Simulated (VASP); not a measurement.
# Settings for FePt: magnetic anisotropy

FePt, P4/mmm (no. 123), 2 atoms in the cell. PBE, spin-orbit coupling, magnetic anisotropy; PAW potentials Pt, Fe (PBE set). VASP 6.6.1.

Wanted: anisotropy within 0.1 meV per magnetic atom.

U: none.

POSCAR:
```
FePt
1.0
    2.7235000000      0.0000000000      0.0000000000
    0.0000000000      2.7235000000      0.0000000000
    0.0000000000      0.0000000000      3.7200000000
Pt Fe
1 1
Direct
    0.5000000000      0.5000000000      0.5000000000
    0.0000000000      0.0000000000      0.0000000000
```

The series start from Method: self-consistent; Symmetry (ISYM): -1; SCF threshold (eV): 1e-7; Cutoff (eV): 430; Smearing: MP 0.1; k-point spacing (1/Å): 0.22. Each series keeps the choices made before it, and each single choice may use up half of a tolerance. Times cover all steps of a run.

## Method

| Method | Anisotropy, largest deviation (meV per magnetic atom) | Time (s) |
|---|---|---|
| self-consistent | 0.00 | 1076 |
| fixed density | 0.03 | 254 |

Chosen: fixed density, the fastest of those that stay within half of the tolerance.

## Symmetry (ISYM)

| Symmetry (ISYM) | Anisotropy, largest deviation (meV per magnetic atom) | Time (s) |
|---|---|---|
| -1 | 0.00 | 254 |
| 2 | 0.01 | 69 |

Chosen: 2.

## SCF threshold (eV)

| SCF threshold (eV) | Anisotropy, largest deviation (meV per magnetic atom) | Time (s) |
|---|---|---|
| 1e-5 | 0.00 | 58 |
| 1e-6 | 0.00 | 67 |
| 1e-7 | 0.00 | 69 |
| 1e-8 (reference) | 0.00 | 96 |

Chosen: 1e-5, the loosest value from which every tighter one stays within half of the tolerance.

## Cutoff (eV)

| Cutoff (eV) | Anisotropy, largest deviation (meV per magnetic atom) |
|---|---|
| 300 | 0.02 |
| 360 | 0.00 |
| 430 | 0.05 |
| 520 | 0.01 |
| 600 (reference) | 0.00 |

Chosen: 520.

## Smearing

| Smearing | Anisotropy, largest deviation (meV per magnetic atom) |
|---|---|
| MP 0.2 | 0.42 |
| MP 0.1 | 0.63 |
| MP 0.05 | 0.63 |
| tetrahedron (reference) | 0.00 |

Chosen: tetrahedron; the one before it in the list is off by more than half of the tolerance.

These runs use the 11 × 11 × 8 mesh, and narrower widths need denser meshes.

## k-point spacing (1/Å)

| k-point spacing (1/Å) | Anisotropy, largest deviation (meV per magnetic atom) | Time (s) |
|---|---|---|
| 0.3 | 0.02 | 36 |
| 0.22 | 0.38 | 64 |
| 0.17 | 0.04 | 132 |
| 0.13 | 0.00 | 236 |
| 0.1 (reference) | 0.00 | 673 |

Chosen: 0.17.

A joint check of all choices isn't shown.

## The input

INCAR.step1:
```
SYSTEM = FePt
PREC     = Accurate       ! precision mode
ENCUT    = 520            ! plane-wave cutoff, eV
EDIFF    = 1E-5           ! SCF threshold, eV
NELM     = 200            ! most SCF steps
ALGO     = Normal         ! electronic algorithm
ISMEAR   = -5             ! smearing method
SIGMA    = 0.05           ! smearing width, eV
LREAL    = .False.        ! projectors in reciprocal space
LASPH    = .True.         ! aspherical terms in the spheres
LMAXMIX  = 4              ! l up to which the mixer works
LORBIT   = 11             ! projections on sites
LWAVE    = .False.        ! write WAVECAR
LCHARG   = .True.         ! write CHGCAR
GGA      = PE             ! functional
GGA_COMPAT= .False.      
ISYM     = 2            
ISPIN    = 2              ! spin polarisation
MAGMOM   = 0 3.5          ! initial moments
NBANDS   = 17             ! bands
```

INCAR.step2, as INCAR.step1 but for:
```
- LCHARG = .True.
- ISPIN = 2
- MAGMOM = 0 3.5
- NBANDS = 17
+ LCHARG = .False.
+ LSORBIT = .True.
+ LORBMOM = .True.
+ MAGMOM = 0 0 0 0 0 3.5
+ SAXIS = 0 0 1
+ ICHARG = 11
+ NBANDS = 34
```

INCAR.step3, as INCAR.step2 but for:
```
- SAXIS = 0 0 1
+ SAXIS = 1 0 0
```

KPOINTS:
```
Automatic mesh
0
Gamma
  14 14 10
  0 0 0
```

Commands (each step's output is kept before the next begins):
```
cat potpaw_PBE.64/Pt/POTCAR potpaw_PBE.64/Fe/POTCAR > POTCAR
cp INCAR.step1 INCAR
mpirun -np 8 vasp_std > vasp.out
cp INCAR.step2 INCAR
mpirun -np 8 vasp_ncl > vasp.out
cp INCAR.step3 INCAR
mpirun -np 8 vasp_ncl > vasp.out
```

Limits: Only parallel moments were run, and another order may be the real one; the dipole interaction of the moments (shape anisotropy) isn't included; smearing was compared on the starting mesh, so part of its differences there is mesh error.

The chosen input took VASP 6.6.1 132 s on 8 cores (AMD EPYC 9R45 (Zen 5)), a shared host.

## An input that fails: spin-orbit coupling not switched on

It runs to its end, but against the unchanged starting input it is off by 3.67 meV per magnetic atom in the anisotropy.

Changes against the starting input:
```
(steps 2 and 3)
- LSORBIT = True
- LORBMOM = True
+ LNONCOLLINEAR = True
```
